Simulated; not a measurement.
Method: PBEsol, scalar-relativistic; no spin polarisation; PAW, 600 eV, Γ-centred 8×8×8 mesh, 0.05 eV Gaussian smearing. The datasets are the program's generated set soft_2.

A crystal of composition XIrSi, relaxed at this level of theory, gives this pattern between 10° and 80°.

Cu Kα1 powder pattern (kinematic, no thermal factors).
2θ (°) (relative intensity): 24.78 (22), 31.62 (100), 39.22 (14), 43.64 (32), 46.95 (9), 50.83 (3), 54.88 (22), 60.11 (25), 66.03 (3), 66.36 (13), 69.19 (3), 72.60 (20)

**Question.** Which lattice and cell does the pattern come from?

**Answer.** Hexagonal, space group P-6m2 (No. 187), a = 4.145 Å, b = 4.145 Å, c = 4.590 Å, α = 90.00°, β = 90.00°, γ = 120.00°. The line positions fix the lattice at most, not the space group, and lines under 1 % of the strongest aren't listed; this is the group of the computed cell.

The calculation on XIrSi, where X is one element, gave:

```yaml
Band_gap: zero (metallic)
Density_of_states_at_the_Fermi_level: 0.85 states/(eV·atom)
f_electrons_orthogonalised_atomic_orbitals: X 0.54
Formation_energy_from_the_elements_0_K_uncorrected: -0.80 eV/atom
Bulk_modulus_Birch–Murnaghan: 112 GPa
Pressure_derivative_B0′: 4.0
```

Sites: X on 1a, Ir on 1f, Si on 1d.

**Question.** Which element is X?
A. Fr
B. Th
C. Ac
D. Ra

**Answer.** C. X is Ac, so the compound is AcIrSi.

The cell came from substitution into a structure type; whether the compound takes it is for experiment to say.

Scalar-relativistic only: spin–orbit splittings of the heavy atoms' levels are missing.

Wall time of the runs with 3 atoms in the input, where recorded: PBEsol fixed-volume relaxation (4 runs), 15 to 18 s each; PBEsol single point, 31 s. They ran on 4 threads of Arm Neoverse V1. Launch command: `dft run input.yaml --threads 4 --pin off --max-ram 4096MiB --backend cpu --events-out ev --progress --plain --runs-dir out`. Each time covers all that its run computed. The hosts were shared with other jobs. The program was a development build.
